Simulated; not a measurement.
CaCl₂ (3R-MoS2 type): gap against strain (xy shear, engineering strain (angle))

CaCl₂, 3R-MoS2 type, relaxed with r2SCAN+rVV10, then strained (xy shear, engineering strain (angle); angles, axes as in the cell below) with the atoms relaxed again within the symmetry that is left. It is trigonal, R3m (No. 160); conventional cell a = 3.884 Å, c = 18.645 Å, 27.06 Å³ an atom. Ca has 6 Cl at 2.76 Å; Cl has 3 Ca at 2.76 Å. Spin-unpolarised throughout. Whether this structure exists isn't addressed.

```
Ca Cl
1.0
     1.94189    1.12115    6.21490
    -1.94189    1.12115    6.21490
     0.00000   -2.24230    6.21490
Ca Cl
1 2
Direct
  0.00005 0.00005 0.00005
  0.41975 0.41975 0.41975
  0.24687 0.24687 0.24687
```

Gaps are the least over each mesh (PBE 8×8×8, r2SCAN 8×8×8 when unstrained) and the special points, which keep their unstrained names.

```
strain (%)  gap, PBE (eV)  gap, r2SCAN (eV)  edges, r2SCAN
     -3.42          4.270             4.723          Γ → F
       0.0          4.315             4.766          Γ → F
      +3.0          4.275             4.728          Γ → F
```

Task: Estimate the row for a strain of +4.41 %.

Result:
```
strain (%)  gap, PBE (eV)  gap, r2SCAN (eV)  edges, r2SCAN
     +4.41          4.256             4.710          Γ → F
```

Wall-clock times with 3 atoms in the input: PBE single point (4 runs), 9.6 to 27 s each; r2SCAN single point (4 runs), 19 to 50 s each. They ran on 2 to 4 threads (processor not recorded). Each time covers all that its run computed. The program was a development build.
